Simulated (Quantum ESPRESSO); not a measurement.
A run of Quantum ESPRESSO 7.5 is set up as follows.

Contents of pw.in:

```
&CONTROL
  calculation = 'scf'
  prefix = 'pwscf'
  outdir = './tmp'
  pseudo_dir = './pseudo'
  tprnfor = .true.
  disk_io = 'nowf'
/
&SYSTEM
  ibrav = 0
  nat = 3
  ntyp = 2
  ecutwfc = 50
  ecutrho = 300
  nbnd = 26
  occupations = 'smearing'
  smearing = 'gaussian'
  degauss = 0.00367493
  nspin = 2
  starting_magnetization(1) = 0.4118
  starting_magnetization(2) = 0
  nosym = .true.
/
&ELECTRONS
  conv_thr = 7.5d-07
  electron_maxstep = 100
  mixing_beta = 0.3
  mixing_ndim = 12
  startingpot = 'file'
/
ATOMIC_SPECIES
Eu   151.9640 Eu.GGA_PBE-JTH.UPF
Cl    35.4500 Cl.GGA_PBE-JTH.UPF
CELL_PARAMETERS angstrom
  -1.9445498300    1.9445498300    4.7593682000
   1.9445498300   -1.9445498300    4.7593682000
   1.9445498300    1.9445498300   -4.7593682000
ATOMIC_POSITIONS crystal
Eu     0.0000000000    0.0000000000    0.0000000000
Cl     0.3353000000    0.3353000000    0.0000000000
Cl     0.6647000000    0.6647000000    0.0000000000
K_POINTS automatic
3 3 3 0 0 0
HUBBARD {atomic}
U Eu-4f 5.0
```

Contents of start.in:

```
&CONTROL
  calculation = 'scf'
  prefix = 'pwscf'
  outdir = './tmp'
  pseudo_dir = './pseudo'
  disk_io = 'nowf'
/
&SYSTEM
  ibrav = 0
  nat = 3
  ntyp = 2
  ecutwfc = 50
  ecutrho = 300
  nbnd = 26
  occupations = 'smearing'
  smearing = 'gaussian'
  degauss = 0.00367493
  nspin = 2
  starting_magnetization(1) = 0.4118
  starting_magnetization(2) = 0
  nosym = .true.
/
&ELECTRONS
  conv_thr = 7.5d-07
  electron_maxstep = 1
  mixing_beta = 0.3
  mixing_ndim = 12
  scf_must_converge = .false.
/
ATOMIC_SPECIES
Eu   151.9640 Eu.GGA_PBE-JTH.UPF
Cl    35.4500 Cl.GGA_PBE-JTH.UPF
CELL_PARAMETERS angstrom
  -1.9445498300    1.9445498300    4.7593682000
   1.9445498300   -1.9445498300    4.7593682000
   1.9445498300    1.9445498300   -4.7593682000
ATOMIC_POSITIONS crystal
Eu     0.0000000000    0.0000000000    0.0000000000
Cl     0.3353000000    0.3353000000    0.0000000000
Cl     0.6647000000    0.6647000000    0.0000000000
K_POINTS automatic
3 3 3 0 0 0
HUBBARD {atomic}
U Eu-4f 5.0
```

File occup.txt:

```
 1.0000  0.0000  0.0000  0.0000  0.0000  0.0000  0.0000
 0.0000  1.0000  0.0000  0.0000  0.0000  0.0000  0.0000
 0.0000  0.0000  1.0000  0.0000  0.0000  0.0000  0.0000
 0.0000  0.0000  0.0000  1.0000  0.0000  0.0000  0.0000
 0.0000  0.0000  0.0000  0.0000  1.0000  0.0000  0.0000
 0.0000  0.0000  0.0000  0.0000  0.0000  1.0000  0.0000
 0.0000  0.0000  0.0000  0.0000  0.0000  0.0000  1.0000
 0.0000  0.0000  0.0000  0.0000  0.0000  0.0000  0.0000
 0.0000  0.0000  0.0000  0.0000  0.0000  0.0000  0.0000
 0.0000  0.0000  0.0000  0.0000  0.0000  0.0000  0.0000
 0.0000  0.0000  0.0000  0.0000  0.0000  0.0000  0.0000
 0.0000  0.0000  0.0000  0.0000  0.0000  0.0000  0.0000
 0.0000  0.0000  0.0000  0.0000  0.0000  0.0000  0.0000
 0.0000  0.0000  0.0000  0.0000  0.0000  0.0000  0.0000
 0.0000  0.0000  0.0000  0.0000  0.0000  0.0000  0.0000
 0.0000  0.0000  0.0000  0.0000  0.0000  0.0000  0.0000
 0.0000  0.0000  0.0000  0.0000  0.0000  0.0000  0.0000
 0.0000  0.0000  0.0000  0.0000  0.0000  0.0000  0.0000
 0.0000  0.0000  0.0000  0.0000  0.0000  0.0000  0.0000
 0.0000  0.0000  0.0000  0.0000  0.0000  0.0000  0.0000
 0.0000  0.0000  0.0000  0.0000  0.0000  0.0000  0.0000
 0.0000  0.0000  0.0000  0.0000  0.0000  0.0000  0.0000
 0.0000  0.0000  0.0000  0.0000  0.0000  0.0000  0.0000
 0.0000  0.0000  0.0000  0.0000  0.0000  0.0000  0.0000
 0.0000  0.0000  0.0000  0.0000  0.0000  0.0000  0.0000
 0.0000  0.0000  0.0000  0.0000  0.0000  0.0000  0.0000
 0.0000  0.0000  0.0000  0.0000  0.0000  0.0000  0.0000
 0.0000  0.0000  0.0000  0.0000  0.0000  0.0000  0.0000
 0.0000  0.0000  0.0000  0.0000  0.0000  0.0000  0.0000
 0.0000  0.0000  0.0000  0.0000  0.0000  0.0000  0.0000
 0.0000  0.0000  0.0000  0.0000  0.0000  0.0000  0.0000
 0.0000  0.0000  0.0000  0.0000  0.0000  0.0000  0.0000
 0.0000  0.0000  0.0000  0.0000  0.0000  0.0000  0.0000
 0.0000  0.0000  0.0000  0.0000  0.0000  0.0000  0.0000
 0.0000  0.0000  0.0000  0.0000  0.0000  0.0000  0.0000
 0.0000  0.0000  0.0000  0.0000  0.0000  0.0000  0.0000
 0.0000  0.0000  0.0000  0.0000  0.0000  0.0000  0.0000
 0.0000  0.0000  0.0000  0.0000  0.0000  0.0000  0.0000
 0.0000  0.0000  0.0000  0.0000  0.0000  0.0000  0.0000
 0.0000  0.0000  0.0000  0.0000  0.0000  0.0000  0.0000
 0.0000  0.0000  0.0000  0.0000  0.0000  0.0000  0.0000
 0.0000  0.0000  0.0000  0.0000  0.0000  0.0000  0.0000
```

Potentials or basis: JTH 2.0 PBE.

Launch:

```sh
$ OMP_NUM_THREADS=1 pw.x -in start.in > start.out
$ cp occup.txt tmp/pwscf.save/occup.txt
$ OMP_NUM_THREADS=1 pw.x -in pw.in > pw.out
```

Estimate the net moment.

7.00 μB per cell.

What does it give for the site moments?

Eu +6.91; Cl -0.02 μB.

Forces in eV/Å, atoms in the order of the input:
```
Eu   0.000  0.000  0.000
Cl   0.000  0.000  0.755
Cl   0.000  0.000 -0.755
```

Caveat: the k mesh is coarse (spacing up to 0.76 Å⁻¹), so the values aren't converged; a cell with one magnetic atom can't hold antiferromagnetic order, which such compounds often take. The state reached can hang on the start; a lower one may exist.

The PBE+U single point behind this (3 atoms in its input) needed 2.6 min on one thread of Arm Neoverse V2. The host was shared with other jobs.
